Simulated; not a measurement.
Computed with DFT PBE, scalar-relativistic, plane waves, PAW. All cells share a 420 eV cutoff and Γ-centred k meshes spaced at most about 0.3 Å⁻¹ (2π included). No spin polarisation in the final relaxations.

All energies are static (0 K, no zero-point motion). All come from trial cells, and lower structures may exist.

Question: These unrelaxed guesses for BeZnF₄ are each relaxed within their symmetry. Order them by the energy at which they end, lowest first.
1.

```
Be Zn F
1.0
     6.23640    0.00000    0.00000
     0.00000    6.23640    0.00000
     0.00000    0.00000    6.23640
Be Zn F
3 3 12
Direct
  0.00000 0.50000 0.00000
  0.00000 0.00000 0.50000
  0.50000 0.00000 0.00000
  0.50000 0.00000 0.50000
  0.50000 0.50000 0.00000
  0.00000 0.50000 0.50000
  0.82669 0.50000 0.00000
  0.17331 0.50000 0.00000
  0.00000 0.50000 0.82669
  0.00000 0.50000 0.17331
  0.82669 0.00000 0.50000
  0.17331 0.00000 0.50000
  0.00000 0.82669 0.50000
  0.00000 0.17331 0.50000
  0.50000 0.00000 0.82669
  0.50000 0.00000 0.17331
  0.50000 0.82669 0.00000
  0.50000 0.17331 0.00000
```

2.

```
Be Zn F
1.0
    -2.54600    2.54600    3.60059
     2.54600   -2.54600    3.60059
     2.54600    2.54600   -3.60059
Be Zn F
1 1 4
Direct
  0.75000 0.25000 0.50000
  0.50000 0.50000 0.00000
  0.67144 0.89608 0.22464
  0.67144 0.44681 0.77536
  0.55319 0.32856 0.22464
  0.10392 0.32856 0.77536
```

Answer: 2 (ends in F-43m, 0 meV/atom), 1 (ends in Pm-3m, 0.33 eV/atom).

A magnetic state wasn't ruled out in cells without spin, among them Pm-3m. Cells relaxed within their symmetry can be saddle points. Some types were kept out of the candidates beforehand, so the set may lack a known form.

Cost: of two of the runs behind this (PBE cell relaxation; inputs of 6 to 18 atoms), the shorter needed 11 s of wall time and the longer 3.4 min, on one thread of Intel Xeon 6975P-C (Granite Rapids) or Intel Xeon at 2.5 GHz (Skylake/Cascade Lake). Launch command: `dft run input.yaml --threads 1 --pin off --max-ram 2560MiB --backend cpu --events-out ev --progress --plain --runs-dir out`. The hosts were shared with other jobs. The program was a development build.
